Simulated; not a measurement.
Two free-standing sheets computed with an electronic-structure code: SrCl2 (2H monolayer, relaxed with r2SCAN, a = 4.187 Å); TlS (GaSe-type monolayer, relaxed with r2SCAN, a = 4.001 Å). These are one-electron levels of isolated sheets against the vacuum level; interface dipoles and quasiparticle corrections are left out. No magnetic order and no zero-point or thermal terms; whether a cell exists isn't addressed.

```
    level  SrCl2 valence top (eV)  SrCl2 conduction bottom (eV)  TlS valence top (eV)  TlS conduction bottom (eV)
      PBE                   -8.12                         -3.09                 -6.34                       -5.53
   r2SCAN                   -8.50                         -3.05                 -6.61                       -5.58
    HSE06                   -9.09                         -2.79                 -6.89                       -5.47
HSE06+SOC                   -9.09                         -2.79                 -6.87                       -5.43
     PBE0                   -9.49                         -2.46                 -7.24                       -5.19
```

**Work out the band offsets of the pair with HSE06+SOC.** Valence offset: -6.87 − (-9.09) = 2.22 eV, with TlS on top. Conduction offset: |-2.79 − (-5.43)| = 2.64 eV, with TlS lower.

**Which type of alignment is that, and where do carriers collect?** Type I: both edges of TlS lie inside the gap of SrCl2, so electrons and holes collect in TlS. All levels in the table give this type.

**What is the lattice mismatch?** (4.001 − 4.187)/4.187 = -4.4 %, so a stack forms a moiré pattern or strains both layers.

**Do the edges of SrCl2 straddle the water redox levels at pH 0, −4.44 and −5.67 eV?** The conduction bottom, -2.79 eV, lies 1.65 eV above H⁺/H₂, and the valence top, -9.09 eV, 3.42 eV below O₂/H₂O: yes, before overpotentials and solvation.

Only the levels marked +SOC include spin-orbit coupling.

Where an edge lies off the special points, it is a point of the mesh or the k point where a search put PBE's edge or least direct gap, reused for the other functionals, whose own edges may lie a little apart; PBE's own value is read along its path and can be a few hundredths of an eV high.

The meshes of the hybrids are coarse, so their gaps aren't converged to the digits shown.

Timing: 7 of the runs behind this (inputs of 3 atoms) took 11 to 71 s of wall time each (median 20 s), on 2 threads of AMD EPYC 7R13 (Zen 3), plus one NVIDIA H100 GPU for 5 of the runs. Of these: PBE band structure, 11 s on 2 threads; PBE relaxation, 16 s on one NVIDIA H100 GPU, with 2 threads; r2SCAN relaxation, 17 s on one NVIDIA H100 GPU, with 2 threads; r2SCAN single point, 20 s on 2 threads; HSE06 single point, 31 s on one NVIDIA H100 GPU, with 2 threads; PBE0 single point, 32 s on one NVIDIA H100 GPU, with 2 threads. This isn't a like-for-like benchmark. The hosts were shared, and the program was a development build.
